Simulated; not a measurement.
The calculation used DFT PBE, scalar-relativistic, plane waves, PAW. Settings: cutoff 420 eV, Γ-centred meshes spaced at most about 0.3 Å⁻¹, and about 0.25 Å⁻¹ or finer for metals (2π included), Gaussian smearing. Collinear spin in cells that started with moments and kept them past the coarse steps, no spin elsewhere.

These are static total energies at zero pressure.

Two forms of BF3 were relaxed alike.

1. (no spin)

```yaml
crystal:
  lattice:
    - [4.34902, 0.00000, 0.00000]
    - [0.00000, 4.34902, 0.00000]
    - [0.00000, 0.00000, 2.70730]
  atoms:
    - { symbol: B, position: [0.00000, 0.00000, 0.50000] }
    - { symbol: F, position: [0.50000, 0.00000, 0.00000] }
    - { symbol: F, position: [0.00000, 0.50000, 0.00000] }
    - { symbol: F, position: [0.00000, 0.00000, 0.00000] }
```

2. (site moments F 0.7 μB)

```yaml
crystal:
  lattice:
    - [2.60272, 0.00000, 0.00000]
    - [-1.30136, 2.25402, 0.00000]
    - [0.00000, 0.00000, 6.76018]
  atoms:
    - { symbol: B, position: [0.66667, 0.33333, 0.00000] }
    - { symbol: F, position: [0.66667, 0.33333, 0.50000] }
    - { symbol: F, position: [0.33333, 0.66667, 0.15870] }
    - { symbol: F, position: [0.33333, 0.66667, 0.84130] }
```

Problem. Which would you expect to be lower, and how large is the difference?

Solution. Cell 2 is lower, by 255 meV/atom. Cell 1 has space group P4/mmm (No. 123), 12.8 Å³/atom and no gap on its mesh; cell 2 has space group P-6m2 (No. 187), 9.9 Å³/atom and no gap. Counting F atoms around B (those within 1.25 times the shortest such distance or 1.15 times the sum of covalent radii; the shortest distance is added where it is long for a bond), cell 1 has B 2 and cell 2 has B 6 from 1.8 Å. Their magnetic states differ too, which can make part of the margin. Both come from invented guesses. A third cell relaxed alike, in P6/mmm, lies 0.83 eV/atom below the lower of the two. The part of the Crystallography Open Database at hand lists BF3 in space groups No. 2, 14; no cell shown has one of them.

No dispersion correction is applied, so the spacing and binding between layers, chains or molecules are poorly described (P4/mmm, P-6m2), and this can change margins and order among such cells. The zero gap of P4/mmm may come from the functional, which often closes small gaps, or the cell may be a true semimetal. Another magnetic order may lie lower. Cells relaxed within their symmetry can be saddle points.

Cost: 3 of the runs behind this (PBE cell relaxation; inputs of 4 atoms) took 20 s to 10 min of wall time each, on one thread of Intel Xeon at 2.5 GHz (Skylake/Cascade Lake). Launch command: `dft run input.yaml --threads 1 --pin off --max-ram 2560MiB --backend cpu --events-out ev --progress --plain --runs-dir out`. The hosts were shared, and the program was a development build.
